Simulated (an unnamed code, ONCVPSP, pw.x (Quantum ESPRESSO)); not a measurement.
**thorium: one change to the ONCV potential, in the atom and in the fcc crystal**

ONCVPSP 4.0.1.1 (patched build) input, shortened (lines: element, Z, core and valence counts, functional; n l f; lmax; l rc ep ncon nbas qcut; lloc lpopt rc5 dvloc0; l nproj debl; icmod fcfact rcfact), PBE, scalar-relativistic:

```
  Th 90.00   13    4        4      upf
    1    0    2.00
    2    0    2.00
    2    1    6.00
    3    0    2.00
    3    1    6.00
    3    2   10.00
    4    0    2.00
    4    1    6.00
    4    2   10.00
    4    3   14.00
    5    0    2.00
    5    1    6.00
    5    2   10.00
    6    0    2.00
    6    1    6.00
    6    2    2.00
    7    0    2.00
    3
    0    2.90    0.00    4    7    5.50
    1    2.60    0.00    4    7    4.20
    2    3.45    0.00    4    9    4.90
    3    3.70    0.27    5    9    3.40
    4    5    2.10    0.00
    0    2    2.80
    1    2    2.80
    2    2    0.70
    3    2    3.80
    3    5.25    1.55
```

In the f channel the program set the typed energies aside and used -0.140, 3.660 Ha.

Change: s: qcut 6.2; p: qcut 4.7; d: qcut 5.5; f: qcut 3.8.

Cutoffs, loose and tight: the cutoffs (Ha) at which the residual kinetic energy of the hardest occupied pseudo-wave falls to 1 and 0.1 mHa per electron. They do not see the model core or the augmentation charge, which bear on the density cutoff. Test errors are all-electron minus pseudo excitation energies from the reference, over the configurations 6s2 6p6 6d2 7s1; 6s2 6p6 6d2 7s0; 6s2 6p6 6d1 7s0; 6s2 6p6 6d0 7s0; variants that change the core or the reference have their own tests.

Crystal test: fcc Th in pw.x 7.5, no spin, 11³ k-points, Fermi–Dirac smearing 0.01 Ry, cutoffs set for each file from its atomic test. The reference is all-electron LAPW (unnamed code) with the same functional, mesh and smearing; V0 and B0 come from Birch–Murnaghan fits to the pressures at five volumes. Errors are pseudo minus all-electron; Δ is the rms difference of the E(V) curves that follow from these fits, minima aligned, over ±6 % about the mean V0. Mesh and smearing are coarse, so the numbers serve the comparison and aren't converged zero-temperature values; the lattice is a test structure that the element need not adopt.

All-electron: a0 = 5.052 Å (V0 = 32.24 Å³/atom), B0 = 53.1 GPa.

Task: Does the change bring the crystal closer to the all-electron result?

Result: The mean pressure error goes from +12.26 to +14.35 GPa, so the change moves the solid further from the all-electron pressures. Neither pressure curve crosses zero within the volumes sampled, so no fits are given.

| quantity | base | changed |
| --- | --- | --- |
| outcome (atom) | generated, projector energies reset by the program | generated, projector energies reset by the program |
| cutoff, loose (atom) | 8.2 Ha | 8.9 Ha |
| cutoff, tight (atom) | 10 Ha | 11 Ha |
| bound ghosts (atom) | none | none |
| largest test error (meV) (atom) | -56 over the solved tests; 1 of 4 tests not solved or not reliable | -56 over the solved tests; 1 of 4 tests not solved or not reliable |
| cutoffs in pw.x (Ry) | 50/200 | 50/200 |
| mean pressure error (GPa) | +12.26 | +14.35 |

Base: The largest radius (3.70 bohr) exceeds half the bond length (3.40 bohr), so the spheres overlap, which is one possible source of error among others. This is a poor potential for the solid. Atomic configuration tests: 1 of 4 tests not solved or not reliable. The cutoffs count occupied waves only; projector 2 of the f channel, the hardest unoccupied one, needs 29 Ha at the loose tolerance. Changed file: The largest radius (3.70 bohr) exceeds half the bond length (3.40 bohr), so the spheres overlap, which is one possible source of error among others. This is a poor potential for the solid. Atomic configuration tests: 1 of 4 tests not solved or not reliable. The cutoffs count occupied waves only; projector 2 of the f channel, the hardest unoccupied one, needs 29 Ha at the loose tolerance.

Cost: of two of the runs behind this (ONCVPSP), the shorter took 6.7 s of wall time and the longer 6.8 s, on one thread of Arm Neoverse V1. Launch command: `oncvpsp.x < Th.dat > Th.out`. The machines were shared with other jobs.
